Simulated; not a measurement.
**RaF2 (fluorite): other levels of theory at one geometry**

One table from this session's results is given with a row withheld; the runs are named, their logs left out.

Method: DFT at several levels, plane waves, PAW.

4 further runs of the same task are left out: 3 that didn't finish, 1 set aside as unsound or not needed.

### The starting structure

Symmetry: Fm-3m, No. 225, cubic system. The conventional cell has a = 6.442 Å, b = 6.442 Å, c = 6.442 Å, α = 90.00°, β = 90.00°, γ = 90.00°. Around Ra (site symmetry m-3m) lie 8 F at 2.79 Å. F (site symmetry -43m) has 4 Ra at 2.79 Å as nearest neighbours.

Structure file:

```cif
data_structure
_symmetry_space_group_name_H-M 'P 1'
_symmetry_Int_Tables_number 1
_cell_length_a 4.5553
_cell_length_b 4.5553
_cell_length_c 4.5553
_cell_angle_alpha 60.000
_cell_angle_beta 60.000
_cell_angle_gamma 60.000
_cell_volume 66.84
loop_
_atom_site_label
_atom_site_type_symbol
_atom_site_fract_x
_atom_site_fract_y
_atom_site_fract_z
_atom_site_occupancy
Ra1 Ra 0.00000 0.00000 0.00000 1
F1 F 0.25000 0.25000 0.25000 1
F2 F 0.75000 0.75000 0.75000 1
```

An earlier run at PBE left this cell at 22.280 Å³/atom and 0.01 GPa (10×10×10 mesh), gap on the mesh 5.95 eV.

Levels to run: PBE+SOC; r²SCAN; PBEsol; LDA. Hardware: 2 threads of an Arm CPU, shared host.

Set-up of the first run:

The input, input.yaml:

```yaml
crystal:
  lattice:
    - [0.0, 3.2210957284, 3.2210957284]
    - [3.2210957284, 0.0, 3.2210957284]
    - [3.2210957284, 3.2210957284, 0.0]
  atoms:
    - { symbol: Ra, position: [0.0, 0.0, 0.0] }
    - { symbol: F, position: [0.25, 0.25, 0.25] }
    - { symbol: F, position: [0.75, 0.75, 0.75] }
basis:
  ecutwfc: 600
  ecutrho_ratio: 5
kpoints:
  mp_grid: { grid: [10, 10, 10] }
hamiltonian:
  xc: pbe
scf:
  occupations: { method: gaussian, width: 0.05 }
output:
  forces: true
  stress: true
  eigenvalues: true
  populations: true
  dos: { projected: true, de: 0.02 }
  write_density: true
  write_potential: true
  elf: true
  volumetric_format: npy
magnetization:
  noncollinear: true
  spin_orbit: true
```

Run with:

```
> dft run input.yaml --threads 2 --pin off --max-ram 2662MiB --backend cpu --events-out ev --progress --plain --runs-dir out
```

Among the steps run: PBE+SOC; r²SCAN; PBEsol; LDA.

One table of the session follows, with a row left open; its other results are not shown here.

| level | gap on the mesh (eV) | pressure (GPa) |
| --- | --- | --- |
| PBE | 5.95 | 0.0 |
| LDA | ? | ? |
| PBEsol | 5.84 | -2.6 |
| PBE+SOC | 5.80 | -0.1 |
| r²SCAN | 6.54 | -1.3 |

**Question.** Estimate the row for LDA.

As computed: gap on the mesh (eV): 5.61; pressure (GPa): -5.0. In the column «gap on the mesh (eV)» it is the lowest.

The pressure runs from -5.0 GPa (LDA) to 0.0 GPa (PBE); a negative pressure means that level wants a smaller cell, a positive one a larger cell. The gap is widest with r²SCAN (6.54 eV) and narrowest with LDA (5.61 eV). Total energies of different levels have different zeros and can't be compared.

Wall time of the runs with 3 atoms in the input: LDA single point, 12 s; PBEsol single point, 12 s; r2SCAN single point, 21 s; PBE single point, 36 s; PBE single point with spin-orbit coupling, 68 s. They ran on 2 threads (processor not recorded). The times give a sense of scale, and aren't a controlled comparison. The program was a development build.
